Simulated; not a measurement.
The calculation used an electronic-structure code, DFT PBE, scalar-relativistic, plane waves, PAW. Settings: cutoff 420 eV, Γ-centred meshes spaced at most about 0.3 Å⁻¹, and about 0.25 Å⁻¹ or finer for metals (2π included), Gaussian smearing. No spin polarisation.

Temperature and zero-point effects are left out.

Two forms of GaSe₂ were relaxed alike.

A.

```
CELL_PARAMETERS angstrom
0.00000 3.24996 3.24996
3.24996 0.00000 3.24996
3.24996 3.24996 0.00000
ATOMIC_POSITIONS crystal
Ga 0.00000 0.00000 0.00000
Se 0.75000 0.75000 0.75000
Se 0.25000 0.25000 0.25000
```

B.

```
CELL_PARAMETERS angstrom
3.58429 0.00000 0.00000
-1.79215 3.10409 0.00000
0.00000 0.00000 10.41667
ATOMIC_POSITIONS crystal
Ga 0.00000 0.00000 0.00000
Se 0.33333 0.66667 0.15397
Se 0.33333 0.66667 0.84603
```

**Question.** Which would you expect to be lower, and how large is the difference?

**Answer.** B is lower, by 182 meV/atom. A has the fluorite type, space group Fm-3m (No. 225), 22.9 Å³/atom and no gap on its mesh; B has space group P-6m2 (No. 187), 38.6 Å³/atom and no gap. Counting Se atoms around Ga (those within 1.25 times the shortest such distance or 1.15 times the sum of covalent radii, 1.27 where that leaves under three), A has Ga 8 and B has Ga 6. In A, Ga has 8 Se at 2.81 Å; Se is surrounded by 4 Ga at 2.81 Å and 6 Se at 3.25 Å. In B, around Ga lie 6 Se at 2.62 Å; around Se lie 3 Ga at 2.62 Å. Both come from invented guesses. The lowest form computed isn't among them: it has space group P-3m1 (No. 164), 26.5 Å³/atom and lies 184 meV/atom below the best shown.

No dispersion correction is applied, so the spacing and binding between layers, chains or molecules are poorly described (P-6m2), and this can change margins and order among such cells. In Fm-3m, P-6m2 an odd number of electrons in the primitive cell allows no gap without spin; a larger cell or a magnetic state could open one. Cells relaxed within their symmetry can be saddle points. Some types were kept out of the candidates beforehand, so the set may lack a known form.
